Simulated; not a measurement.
This AlGaP2 structure is the end of a relaxation. The cell was found from a structure generator's guess, not taken from experiment.

All numbers below come from DFT PBE, scalar-relativistic, plane waves, PAW. Cutoff 420 eV, Γ-centred mesh, Gaussian smearing, no spin polarisation.

```xyz
4
Lattice="1.9471 1.1242 6.3594 -1.9471 1.1242 6.3594 0.0000 -2.2484 6.3594" Properties=species:S:1:pos:R:3 pbc="T T T"
Al    0.0000    0.0000    9.5420
Ga    0.0000    0.0000   19.0763
P     0.0000    0.0000    7.1595
P     0.0000    0.0000   16.6870
```

The zero of energy is the elements' standard structures at the same level; no fitted shifts are applied. The references include black phosphorus.

**Question.** What space group does it have?

**Answer.** R3m (No. 160), with Al and Ga ordered on zinc blende sites. Conventional cell: a = 3.894 Å, c = 19.078 Å. Al is surrounded by 4 P at 2.38 Å; around Ga lie 4 P at 2.39 Å; P on its first site is surrounded by 1 Al at 2.38 Å and 3 Ga at 2.39 Å; around P on its second site lie 3 Al at 2.38 Å and 1 Ga at 2.39 Å.

**Question.** What is its formation energy per atom?

**Answer.** −0.531 eV/atom. A negative formation energy is needed for stability but isn't enough: competing phases decide.

**Question.** Is it a metal?

**Answer.** No, the gap on the 12×12×12 mesh is 1.62 eV.

The last run used a 12×12×12 mesh for its 4-atom cell and Gaussian smearing of 0.02 eV. Kohn–Sham gaps at this level usually fall short of measured ones. The reference form of P is held partly by dispersion forces, which this level lacks. A later test with randomly moved atoms came back to the same energy, though modes that don't fit the test's cell weren't probed.

Wall-clock times with 4 atoms in the input, where recorded: PBE single point, 2.8 s; PBE cell relaxation, 35 s. They ran on one thread of Intel Xeon 6975P-C (Granite Rapids). Launch command: `dft run input.yaml --threads 1 --pin off --max-ram 3072MiB --backend cpu --events-out ev --progress --plain --runs-dir out`. Each time covers all that its run computed. The hosts were shared, so the times are rough. The program was a development build.
